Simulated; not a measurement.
**LiNbO3 — Nb-93 nuclear quadrupole resonance**

Cell: a structure deposited in the COD, ions relaxed with PBE at fixed cell.

Space group R-3:H (No. 148); a = 5.2120, c = 14.3560 Å, γ = 120.00°.

| site | Wyckoff | site symmetry | x | y | z |
| --- | --- | --- | --- | --- | --- |
| Li | 6c | 3. | 0.0000 | 0.0000 | 0.6435 |
| Nb | 6c | 3. | 0.0000 | 0.0000 | 0.8560 |
| O | 18f | 1 | 0.3615 | 0.9841 | 0.4223 |

One atom of each set is listed; the run and its k-mesh use a cell of 10 atoms with edges of 5.65, 5.65, 5.65 Å.

The numbers come from a DFT calculation (r2SCAN, plane waves and PAW, scalar-relativistic, 500 eV cutoff, Γ-centred 7×7×7 k-points, Fermi–Dirac smearing 0.02 eV).

Nb-93: I = 9/2, Q = -320.0 mb (year-2017 value). Static lattice, zero field.

(1) The simulated lines lie at 2.44, 4.87, 7.31, 9.75 MHz. What are |C_Q|, η and |V_zz| at Nb?

Results:

(1) For I = 9/2 and η = 0 the lines are |C_Q|/24 times 1, 2, 3 and 4; η shifts the lowest up most. Here |C_Q| = 58.5 MHz, η = 0.00 and |V_zz| = 7.56 × 10²¹ V/m². The calculation gives V_zz positive; the lines don't show the sign. The site has 6 O at 1.89–2.14 Å.

An axis of threefold or higher order runs through Nb, so V_zz lies along it and η is zero.

The largest force is 0.3 eV/Å, so the atoms aren't at the calculated equilibrium and relaxing them would move these values. Without spin–orbit coupling (the program notes it for Nb) the gradients can shift by some per cent, and by up to a factor of two, as the program warns.

The run took 9.2 s of wall time (32 s of CPU time) and 1 GiB at its peak, on 4 threads of Intel Xeon Platinum 8488C (Sapphire Rapids) (x86_64; 16 cores open to the job, memory cap 8.0 GiB, no GPU), a shared host with a load of 0.3 a core.
